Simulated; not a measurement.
Cu Kα1 powder pattern (kinematic, no thermal factors).
```csv
2θ (°),relative intensity
20.23,33
27.96,3
29.53,6
33.41,14
34.03,100
41.12,8
45.18,32
46.19,2
47.28,3
51.44,3
52.40,25
54.40,1
57.79,3
60.11,15
60.15,1
63.58,8
63.96,11
64.38,1
65.25,4
66.23,1
70.18,4
71.64,7
73.22,2
83.77,5
84.05,3
87.18,8
```

The pattern is computed from a structure relaxed with DFT PBE, scalar-relativistic, plane waves, PAW. No spin polarisation. Its elements are Al, Cl.

**Question.** Give the structure.

**Answer.** AlCl3.
Space group R-3c:H (No. 167). a = 6.044 Å, b = 6.044 Å, c = 16.080 Å, α = 90.00°, β = 90.00°, γ = 120.00°
| atom | site | symmetry | x | y | z |
| --- | --- | --- | --- | --- | --- |
| Al | 6b | -3. | 0.6667 | 0.3333 | 0.3333 |
| Cl | 18e | .2 | 0.9752 | 0.3085 | 0.4167 |

A pattern alone doesn't exclude other cells with like lines; this is the one computed.

It was reached by relaxing an invented guess, and it needn't be the stable form of this composition.

Wall-clock times with 8 atoms in the input, where recorded: PBE cell relaxation, 47 s; PBE single point, 3.8 min. They ran on one thread of Intel Xeon at 2.5 GHz (Skylake/Cascade Lake). Each time covers all that its run computed. The hosts were shared, and the program was a development build.
